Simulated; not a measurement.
Mo3W2 and its competing phases

All numbers below come from DFT PBE, scalar-relativistic, plane waves, PAW. All cells share a 420 eV cutoff and Γ-centred k meshes spaced at most about 0.3 Å⁻¹ (about 0.25 or finer for metals, 2π included). No spin polarisation.

Formation energies are uncorrected and refer to the elements' standard structures at the same level.

These are static total energies at zero pressure. The k mesh leaves some 4 meV/atom of noise in the energy of each metallic cell. These runs have no spin–orbit coupling, which can matter for W.

The competitors are the elements and 1 reference phase of this chemical system (from databases or known types: MoW), relaxed at the same level; other known phases may be missing.

The candidate was reached from: Mo and W ordered on bcc sites.

```
Mo W
1.0
     0.00000    2.24330   11.20563
     1.58511    0.00000   11.20563
     1.58511    2.24330    0.00000
Mo W
3 2
Cartesian
  1.5851 2.2433 20.1812
  1.5851 2.2433 11.2056
  1.5851 2.2433 2.2301
  1.5851 2.2433 15.6803
  1.5851 2.2433 6.7310
```

Question: Where does it stand against these competitors?

Answer: Too close to call. Its formation energy is 0.007 eV/atom. The lowest competing mixture at this composition is this:

```csv
phase,space group,source,share of atoms,ΔE_f (eV/atom)
Mo,-,element,0.2000,0.000
MoW,Cmmm (No. 65),Materials Project,0.8000,-0.002
```

The mixture lies at -0.002 eV/atom, and the candidate lies level with it within the noise. The candidate matches no cell in the subsets of the Crystallography Open Database and the Materials Project at hand.
